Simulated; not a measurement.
# Structure optimisation: beryllium, fcc

All numbers below come from an electronic-structure code, DFT, PBEsol, plane waves (420 eV) with PAW, scalar-relativistic. (PAW data from PBE, frozen cores regenerated.)

k-point mesh 17×17×17, Fermi-Dirac smearing 0.1 eV, no spin polarisation. Cell and atoms relax.

Starting structure:

```
CELL_PARAMETERS angstrom
0.00000 1.59482 1.59482
1.59482 0.00000 1.59482
1.59482 1.59482 0.00000
ATOMIC_POSITIONS crystal
Be 0.00000 0.00000 0.00000
```

Task: What cell does the relaxation end in?

Result: Fm-3m with a = 3.148 Å; 7.80 Å³ per atom against 8.11 at the start (-3.9 %).

Task: How much energy does the relaxation gain?

Result: 4.5 meV per atom.

Path of the relaxation (the plane waves are chosen anew near the end, which can shift the energy a little):

| step | E − E(final) (meV/atom) | V (Å³/atom) | P (GPa) | max force (eV/Å) |
| --- | --- | --- | --- | --- |
| 0 | 4.47 | 8.113 | -4.44 | 0.000 |
| 1 | 0.92 | 7.941 | -2.10 | 0.000 |
| 2 | -0.05 | 7.793 | 0.11 | 0.000 |
| 3 | -0.05 | 7.800 | 0.00 | 0.000 |
| 4 | 0.00 | 7.800 | -0.01 | 0.000 |

Run time: the PBEsol relaxation behind this took 2 s of wall time on 2 threads (processor not recorded). The program was a development build.
